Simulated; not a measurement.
Input and command of a calculation (plane waves; scalar-relativistic PAW potentials unless the input names others):

```yaml
crystal:
  lattice:
    - [4.7602648679, 0.0, 0.0]
    - [-2.3801324339, 4.1225103043, 0.0]
    - [0.0, 0.0, 10.9377654794]
  atoms:
    - { symbol: Hg, position: [0.3333333333, 0.6666666667, 0.25] }
    - { symbol: Hg, position: [0.6666666667, 0.3333333333, 0.75] }
    - { symbol: P, position: [0.0, 0.0, 0.25] }
    - { symbol: P, position: [0.0, 0.0, 0.75] }
    - { symbol: P, position: [0.3333333333, 0.6666666667, 0.6542699798] }
    - { symbol: P, position: [0.6666666667, 0.3333333333, 0.1542699798] }
    - { symbol: P, position: [0.3333333333, 0.6666666667, 0.8457300202] }
    - { symbol: P, position: [0.6666666667, 0.3333333333, 0.3457300202] }
kpoints:
  mp_grid: { grid: [12, 12, 4] }
hamiltonian:
  xc: pbe
scf:
  occupations: { method: gaussian, width: 0.1 }
  lower_state_search: light
output:
  forces: true
  eigenvalues: true
  stress: true
relax:
  adjacent_minimum: "off"
  f_tol: 0.05
  max_steps: 80
  cell: { stress_tol: 0.05 }
  max_displacement: 0.5
accuracy: high
```

```bash
dft run input.yaml --threads 1 --pin off --max-ram 2560MiB --backend cpu --events-out ev --progress --plain --runs-dir out
```

Abridged log:
```
Basis set: ecut = 420 eV, 4111 PW (Γ), exchange–correlation on 72×72×180 points (8 copies of the dense FFT grid, shifted against one another)
Bands: 43, of which v1, the nominal top of the filled ones, is band 35 counted from 1 (34 counted from 0)
Symmetry: 24 space group operations
k-points: 57 of 576
SCF iter   1: F=—  HF=-32154.460589 eV  |F-HF|=—  |Δ(HF+E_count)|=         —  Δρ=3.99e-3  dr2=3.46e-2  ethr=1.77e-3  ⟨swp⟩=9.9  Hψ=12131  notcnv=0  defer=2
SCF iter   2: F=—  HF=-32154.456633 eV  |F-HF|=—  |Δ(HF+E_count)|=   3.96e-3  Δρ=1.11e-3  dr2=4.29e-3  ethr=4.94e-5  ⟨swp⟩=2.1  Hψ=4423  notcnv=0  defer=41
SCF iter   3: F=—  HF=-32154.456020 eV  |F-HF|=—  |Δ(HF+E_count)|=   6.13e-4  Δρ=2.42e-4  dr2=1.40e-4  ethr=6.13e-6  ⟨swp⟩=2.0  Hψ=3807  notcnv=0  defer=41
SCF iter   4: F=—  HF=-32154.456041 eV  |F-HF|=—  |Δ(HF+E_count)|=   2.09e-5  Δρ=1.53e-4  dr2=5.75e-5  ethr=1.99e-7  ⟨swp⟩=2.9  Hψ=4512  notcnv=0  defer=41
SCF iter   5: F=—  HF=-32154.455861 eV  |F-HF|=—  |Δ(HF+E_count)|=   1.81e-4  Δρ=1.50e-5  dr2=5.61e-7  ethr=8.21e-8  ⟨swp⟩=2.1  Hψ=3731  notcnv=0  defer=41
SCF iter   6: F=-32154.455861 eV  HF=-32154.455861 eV  |F-HF|=1.14e-8  |Δ(HF+E_count)|=   1.58e-7  Δρ=3.16e-6  dr2=1.98e-8  ethr=1.43e-10  ⟨swp⟩=12.6  Hψ=13090  notcnv=0
SCF 1 converged in 6 iterations: F = -32154.455861 eV  dr2 = 1.98e-8
relax step   1: F+E_penalty+E_count = -32154.45586082 eV  Δ(F+E_penalty+E_count) = +0.000e0 eV  max|allowed force component| = 3.986e-2 eV/Å  Δτ_max = 0.0000 Å  P = +0.242 GPa  Ω = 214.645 Å³  (6 SCF iters, dr2 threshold 1.00e-7 eV, accepted)
Crystal: 8 atoms, lattice volume = 216.032 Å³
Basis set: ecut = 420 eV, 4135 PW (Γ), exchange–correlation on 72×72×180 points (8 copies of the dense FFT grid, shifted against one another)
Initial density: handed on by an earlier stage of this run
Initial wavefunctions: those handed on with the density
SCF iter   1: F=—  HF=-32154.456915 eV  |F-HF|=—  |Δ(HF+E_count)|=         —  Δρ=4.26e-4  dr2=8.96e-4  ethr=1.01e-6  ⟨swp⟩=3.1  Hψ=12174  notcnv=0
SCF iter   2: F=—  HF=-32154.456694 eV  |F-HF|=—  |Δ(HF+E_count)|=   2.21e-4  Δρ=2.42e-4  dr2=1.06e-4  ethr=1.01e-6  ⟨swp⟩=2.0  Hψ=3815  notcnv=0
   ...
SCF iter   3: F=—  HF=-32154.456753 eV  |F-HF|=—  |Δ(HF+E_count)|=   1.62e-4  Δρ=3.24e-5  dr2=2.71e-6  ethr=1.42e-8  ⟨swp⟩=2.9  Hψ=4463  notcnv=0
SCF iter   4: F=—  HF=-32154.456752 eV  |F-HF|=—  |Δ(HF+E_count)|=   7.44e-7  Δρ=9.99e-6  dr2=3.02e-7  ethr=3.87e-9  ⟨swp⟩=2.1  Hψ=3689  notcnv=0
SCF iter   5: F=-32154.456752 eV  HF=-32154.456752 eV  |F-HF|=9.43e-9  |Δ(HF+E_count)|=   9.10e-8  Δρ=1.79e-6  dr2=1.08e-8  ethr=5.40e-11  ⟨swp⟩=7.2  Hψ=12814  notcnv=0
SCF 3 converged in 5 iterations: F = -32154.456752 eV  dr2 = 1.08e-8
relax step   3: F+E_penalty+E_count = -32154.45675238 eV  Δ(F+E_penalty+E_count) = -2.505e-4 eV  max|allowed force component| = 7.587e-3 eV/Å  Δτ_max = 0.0004 Å  P = -0.008 GPa  Ω = 215.620 Å³  energy of the carried Pulay correction = -1.325e-4 eV  (5 SCF iters, dr2 threshold 3.78e-8 eV, accepted)
Initial wavefunctions: pseudopotential atomic-orbital guess (no wavefunctions were taken with the density)
SCF iter   1: F=—  HF=-32154.456623 eV  |F-HF|=—  |Δ(HF+E_count)|=         —  Δρ=6.14e-5  dr2=2.04e-7  ethr=3.78e-7  ⟨swp⟩=4.0  Hψ=19087  notcnv=0
SCF iter   2: F=—  HF=-32154.456884 eV  |F-HF|=—  |Δ(HF+E_count)|=   2.61e-4  Δρ=3.18e-6  dr2=2.08e-8  ethr=2.91e-10  ⟨swp⟩=3.3  Hψ=6072  notcnv=0
SCF iter   3: F=—  HF=-32154.456884 eV  |F-HF|=—  |Δ(HF+E_count)|=   1.15e-8  Δρ=2.08e-6  dr2=9.31e-9  ethr=2.97e-11  ⟨swp⟩=2.2  Hψ=4499  notcnv=0
SCF iter   4: F=—  HF=-32154.456884 eV  |F-HF|=—  |Δ(HF+E_count)|=   1.08e-8  Δρ=7.55e-7  dr2=1.17e-9  ethr=1.33e-11  ⟨swp⟩=2.1  Hψ=3683  notcnv=0
SCF iter   5: F=-32154.456884 eV  HF=-32154.456884 eV  |F-HF|=7.28e-12  |Δ(HF+E_count)|=  4.58e-10  Δρ=1.41e-7  dr2=5.45e-11  ethr=1.00e-12  ⟨swp⟩=7.3  Hψ=13440  notcnv=0
SCF 4 converged in 5 iterations: F = -32154.456884 eV  dr2 = 5.45e-11
SCF converged after 5 iterations
Free energy (F): -32154.456884 eV
Harris-Foulkes:  -32154.456884 eV  (|F-HF|=7.28e-12)
Internal energy: -32154.436459 eV  (E = F + TS)
E sigma→0 (E₀):  -32154.446671 eV
Entropy (-TS):   -0.020425 eV (-2.553 meV/atom)
Fermi energy:    5.840343 eV
--- Forces (eV/Å), atoms counted from 1 ---
  atom   1  Hg     0.00000000     0.00000000     0.00000000
  atom   2  Hg     0.00000000     0.00000000     0.00000000
  atom   3  P      0.00000000     0.00000000     0.00000000
  atom   4  P      0.00000000     0.00000000     0.00000000
  atom   5  P      0.00000000     0.00000000     0.00755724
  atom   6  P      0.00000000     0.00000000     0.00755724
  atom   7  P      0.00000000     0.00000000    -0.00755724
  atom   8  P      0.00000000     0.00000000    -0.00755724
--- Stress (GPa, compression-positive) ---
        0.001692       0.000000       0.000000
        0.000000       0.001692       0.000000
        0.000000       0.000000      -0.024809
  P = ⅓ Tr σ = -0.0071 GPa (-0.071 kbar)
--- Relaxed structure (3 steps of the walk, 3 accepted, 1 SCFs on fresh bases) ---
  F+E_penalty+E_count = -32154.45688390 eV   max|allowed force component| = 7.557e-3 eV/Å   (the final SCF, on the basis selected at the relaxed cell)
  cell:  # Å, volume = 215.6200 Å³
    - [4.77191038, 0.0, 0.0]
    - [-2.38595519, 4.13259561, 0.0]
    - [0.0, 0.0, 10.93386631]
  atoms:
    - { symbol: Hg, position: [0.33333333, 0.66666666, 0.25] }
    - { symbol: Hg, position: [0.66666666, 0.33333333, 0.75] }
    - { symbol: P, position: [0.0, 0.0, 0.25] }
    - { symbol: P, position: [0.0, 0.0, 0.75] }
    - { symbol: P, position: [0.33333333, 0.66666666, 0.65420491] }
    - { symbol: P, position: [0.66666666, 0.33333333, 0.15420491] }
    - { symbol: P, position: [0.33333333, 0.66666666, 0.84579508] }
    - { symbol: P, position: [0.66666666, 0.33333333, 0.34579508] }
```

Apart from outputs and empty bands, the input differs from a reference run on usual settings in relax.f_tol: 0.01 → 0.05; relax.max_displacement: not typed → 0.5; scf.lower_state_search: not typed → "light"; accuracy: not typed → "high"; basis.ecutwfc: 420 → not typed. The reference, at the same start, ended its own course with a relaxed volume of 26.95 Å³/atom, pressure -0.01 GPa, largest force 0.008 eV/Å, no gap on the mesh. This run converged in 22 SCF iterations over all its steps (reference: 22) with an energy at zero smearing within 0.01 meV/atom of the reference's, a relaxed volume of 26.95 Å³/atom, pressure -0.01 GPa, largest force 0.008 eV/Å, no gap on the mesh.

Time: 110 s on 1 thread of Arm Neoverse V2, on a shared host, peak memory 0.68 GiB.